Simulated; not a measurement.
All numbers below come from DFT PBE, scalar-relativistic, plane waves, PAW. All cells share a 420 eV cutoff and Γ-centred k meshes spaced at most about 0.3 Å⁻¹ (about 0.25 or finer for metals, 2π included). Spin is collinear in cells that carry moments; the others ran without spin or lost their moments.

Temperature and zero-point effects are left out.

Problem. Order these relaxed structures of Mg3NiSe4 by energy, lowest first, with the energy over the lowest of them.
A.
(parallel moments up to 1.2 μB)
Space group P-3m1 (No. 164). a = 3.842 Å, b = 3.842 Å, c = 12.408 Å, α = 90.00°, β = 90.00°, γ = 120.00°
```csv
atom,site,symmetry,x,y,z
Mg,2c,3m.,0.0000,0.0000,0.7389
Mg,1a,-3m.,0.0000,0.0000,0.0000
Ni,1b,-3m.,0.0000,0.0000,0.5000
Se,2d,3m.,0.3333,0.6667,0.8694
Se,2d,3m.,0.3333,0.6667,0.3925
```

B.
(parallel moments up to 1.2 μB)
Space group Cmmm (No. 65). a = 7.653 Å, b = 10.825 Å, c = 3.825 Å, α = 90.00°, β = 90.00°, γ = 90.00°
```csv
atom,site,symmetry,x,y,z
Mg,4e,..2/m,0.2500,0.2500,0.0000
Mg,2c,mmm,0.5000,0.0000,0.5000
Ni,2d,mmm,0.0000,0.0000,0.5000
Se,4g,2mm,0.7678,0.0000,0.0000
Se,4j,m2m,0.5000,0.7449,0.5000
```

C.
(no moments)
Space group P4/mmm (No. 123). a = 3.828 Å, b = 3.828 Å, c = 10.668 Å, α = 90.00°, β = 90.00°, γ = 90.00°
| atom | site | symmetry | x | y | z |
| --- | --- | --- | --- | --- | --- |
| Mg | 1a | 4/mmm | 0.0000 | 0.0000 | 0.0000 |
| Mg | 2h | 4mm | 0.5000 | 0.5000 | 0.2573 |
| Ni | 1b | 4/mmm | 0.0000 | 0.0000 | 0.5000 |
| Se | 2g | 4mm | 0.0000 | 0.0000 | 0.2672 |
| Se | 1d | 4/mmm | 0.5000 | 0.5000 | 0.5000 |
| Se | 1c | 4/mmm | 0.5000 | 0.5000 | 0.0000 |

Solution. A (0 meV/atom), C (17 meV/atom), B (30 meV/atom). Counting Se atoms around Mg and Ni (those within 1.25 times the shortest such distance or 1.15 times the sum of covalent radii; a plus sign parts nearer from farther groups): A has Mg 6, Ni 6; C has Mg 6, Ni 2+4; B has Mg 6, Ni 6. All come from invented guesses.

The k mesh leaves some 4 meV/atom of noise in the energy of each metallic cell. No Hubbard U is applied to the 3d shell of Ni. Another magnetic order may lie lower. Cells relaxed within their symmetry can be saddle points. Some structure types and database cells were kept out of the candidates from the start, so a known form may be missing.
